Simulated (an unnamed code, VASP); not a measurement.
Two plane-wave programs on TiO

```xyz
2
Lattice="3.0094 0.0000 0.0000 0.0000 3.0094 0.0000 0.0000 0.0000 3.6804" Properties=species:S:1:pos:R:3 pbc="T T T"
Ti    0.0000    0.0000    0.0000
O     0.0000    0.0000    1.8402
```

The cell was built by a generator and needn't be a form met in nature.

Alike in both runs: task relaxation of cell and atoms; functional PBE; k mesh 9 × 9 × 7; occupations fermi-dirac, width 0.05 eV; no spin polarisation.

```csv
,VASP,unnamed code
version,VASP 6.6.1,unnamed code
potentials or method,"VASP PAW PBE potentials, release 64 (Ti_sv, O)",unnamed-code PAW
plane-wave cutoff (eV),600,420
valence electrons in the cell,18,18
```

```tsv
	VASP	unnamed code	unnamed code less VASP
gap on the k mesh at the Fermi level, each at its own relaxed structure (eV)	none	none	-
relaxed volume (Å³/atom)	16.68	16.73	+0.051
relaxed cell length with the largest relative difference (Å)	3.009	3.015	+0.0060
```

A gap of «none» marks a metal or a gap that the smearing closes.

Caveats: semilocal functionals often make such compounds metallic where correlation or magnetic order opens a gap, which also shifts bond lengths; the plane-wave basis is chosen anew once the cell has moved, so the energies of steps on either side of that aren't comparable (unnamed code); the pressure holds a Pulay correction of +0.3 GPa for the finite cutoff (unnamed code).

Cost of the runs:

|  | VASP | unnamed code |
| --- | --- | --- |
| wall time | not given | 3.9 s |
| run on | 1 core | 2 threads |
| processor | Intel Xeon 6975P-C (Granite Rapids) | Arm Neoverse V2 |
| launch command | `mpirun -np 1 vasp_std > vasp.out` | `dft run input.yaml --threads 2 --pin off --max-ram 5632MiB --backend cpu --events-out ev --progress --plain --runs-dir out` |

Each time is that of a single run on a shared host, so it is rough. The unnamed code's time covers its whole relaxation, of 4 steps. The unnamed code was a development build.
